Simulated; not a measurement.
Input

```yaml
crystal:
  lattice:
    - [2.5576175742, 0.0, 0.0]
    - [0.0, 2.5576175742, 0.0]
    - [0.0, 0.0, 2.5576175742]
  atoms:
    - { symbol: Os, position: [0.0, 0.0, 0.0] }
hamiltonian:
  xc: pbe
  pseudopotentials:
    kind: paw_fr
    paw:
      Os: "pseudopotentials/Os.paw"
basis:
  ecutwfc: 420
  fft_grid_basis: typed
kpoints:
  mp_grid: { grid: [12, 12, 12], shift: [0, 0, 0] }
magnetization:
  noncollinear: true
  spin_orbit: true
scf:
  occupations: { method: fermi_dirac, width: 0.1 }
```

Terminal output

```
Engine: dft, x86_64-unknown-linux-gnu
Pseudopotentials: kind: paw_fr
Pseudopotential: Os, paw_fr, valence charge 16, recommended cutoff 420 eV (normal) 
Functional definition: PBE
  parameter kappa = 0.804
  parameter beta = 0.06672455060314922
  exchange = pbe_x(kappa = kappa, mu = beta*pi^2/3)
  correlation = pbe_c(beta = beta)
non-collinear run that drives no moment, with spin-orbit: no starting moment large enough to seed its density (crystal.atoms[].spin), no starting occupations that ask for one, no magnetisation constraint and no magnetic field, so the semilocal B_xc is pinned to zero
Crystal: 1 atoms, lattice volume = 16.730 Å³
Basis set: ecut = 420 eV, 341 PW (Γ)
Bands: 24, of which v1, the nominal top of the filled ones, is band 16 counted from 1 (15 counted from 0)
Symmetry: 48 space group operations + 48 with time reversal
Magnetic group: BNS 221.93 (UNI 1595), of the structure as read, at distance tolerance 2.6e-5 Å
k-points: 84 of 1728
Projection manifold: j_resolved (fully-relativistic pseudo-atomic orbitals)
Non-local potential: Os, projectors of the file, l = 0: 3, l = 1: 4, l = 2: 4, l = 3: 2
PAW form: soft (Blöchl's): semilocal exchange-correlation on the pseudo side does not see the compensation charge
PAW one-centre angular grid: Os, 590 points (default); XC on 64 Gauss nodes
Initial density: superposition of atomic densities (chi_scale 0.1, normalization cell)
Initial wavefunctions: pseudopotential atomic-orbital guess
Functional: x = pbe(κ = 0.804, μ = 0.2195149727645171), c = pbe(β = 0.06672455060314922)
SCF iter   1: F=—  HF=-11412.394473 eV  |F-HF|=—  |Δ(HF+E_count)|=         —  Δρ=3.43e-2  dr2=1.33e-1  dr2_m=0.00e0 (ungated)  ethr=3.10e-3  |M|=0.00e0 ∫|m|=0.00e0 μB  |m|>n=0.0e0 m-floor=0.0e0 τ_xc=0.0e0  β_m=0.30  ⟨swp⟩=6.3  Hψ=4924  notcnv=0  defer=12
SCF iter   2: F=—  HF=-11412.375569 eV  |F-HF|=—  |Δ(HF+E_count)|=   1.89e-2  Δρ=2.48e-2  dr2=6.52e-2  dr2_m=0.00e0 (ungated)  ethr=8.33e-4  |M|=0.00e0 ∫|m|=0.00e0 μB  |m|>n=0.0e0 m-floor=0.0e0 τ_xc=0.0e0  β_m=0.65  ⟨swp⟩=1.4  Hψ=1392  notcnv=0  defer=28
SCF iter   3: F=—  HF=-11412.365042 eV  |F-HF|=—  |Δ(HF+E_count)|=   1.05e-2  Δρ=2.09e-3  dr2=2.80e-4  dr2_m=0.00e0 (ungated)  ethr=4.07e-4  |M|=0.00e0 ∫|m|=0.00e0 μB  |m|>n=0.0e0 m-floor=0.0e0 τ_xc=0.0e0  β_m=0.72  ⟨swp⟩=2.3  Hψ=1638  notcnv=0  defer=28
SCF iter   4: F=—  HF=-11412.365211 eV  |F-HF|=—  |Δ(HF+E_count)|=   1.69e-4  Δρ=2.29e-4  dr2=2.64e-6  dr2_m=0.00e0 (ungated)  ethr=1.75e-6  |M|=0.00e0 ∫|m|=0.00e0 μB  |m|>n=0.0e0 m-floor=0.0e0 τ_xc=0.0e0  β_m=0.83  ⟨swp⟩=2.3  Hψ=1370  notcnv=0  defer=28
SCF iter   5: F=—  HF=-11412.365216 eV  |F-HF|=—  |Δ(HF+E_count)|=   4.90e-6  Δρ=5.00e-5  dr2=3.36e-7  dr2_m=0.00e0 (ungated)  ethr=6.25e-10  |M|=0.00e0 ∫|m|=0.00e0 μB  |m|>n=0.0e0 m-floor=0.0e0 τ_xc=0.0e0  β_m=0.79  ⟨swp⟩=3.0  Hψ=2690  notcnv=0
SCF iter   6: F=-11412.365216 eV  HF=-11412.365216 eV  |F-HF|=4.44e-10  |Δ(HF+E_count)|=   1.24e-7  Δρ=3.03e-6  dr2=4.34e-10  dr2_m=0.00e0 (ungated)  ethr=6.25e-10  |M|=0.00e0 ∫|m|=0.00e0 μB  |m|>n=0.0e0 m-floor=0.0e0 τ_xc=0.0e0  ⟨swp⟩=2.0  Hψ=2018  notcnv=0
SCF 1 converged in 6 iterations: F = -11412.365216 eV  dr2 = 4.34e-10
SCF converged after 6 iterations
Magnetization: |M| = 0.0000 μB,  M = (+0.0000, +0.0000, +0.0000) μB
Absolute magnetization: 0.0000 μB (∫|m|)
  site 0: m = (+0.0000, +0.0000, +0.0000) μB, |m| = 0.0000 μB  (R = 1.06 Å)
Free energy (F): -11412.365216 eV
Harris-Foulkes:  -11412.365216 eV  (|F-HF|=4.44e-10)
Internal energy: -11412.321490 eV  (E = F + TS)
E sigma→0 (E₀):  -11412.343353 eV
Entropy (-TS):   -0.043726 eV (-43.726 meV/atom)
Fermi energy:    21.093621 eV
--- Per-component energies (eV) ---
  E_band       = -141.759527
  E_kinetic    = 561.697295
  E_local      = -1033.710846  (includes V_loc(G=0)·N_el)
  E_nonlocal   = -9.182359
  E_hartree    = 414.219702
  E_xc         = -265.480196
  E_vxc        = -282.515660  (∫ρ·V_xc dr)
  E_paw        = -9035.158259  (= ΣΔE_a)
  E_vpaw       = -206.486865  (= ΣTr[D̂ρ^β])
  E_aug_tail   = -0.000059  (compensation charges beyond the density's cutoff)
  E_ewald      = -2044.706767
  E_smearing   = -0.043726  (= −TS)
  E_closure    = 0.000000  (closes the sum)
  Σ components = -11412.365216   (vs F -11412.365216, Δ=0.00e0)
```

Launched by

```sh
dft run input.yaml --threads 1 --pin off --max-ram 3584MiB --backend cpu --events-out ev --progress --plain --runs-dir out
```

On 1 thread of Intel(R) Xeon(R) Platinum 8259CL CPU @ 2.50GHz (Skylake/Cascade Lake) (shared host) this took about 5.6 s of wall time and 4.9 s of CPU time.
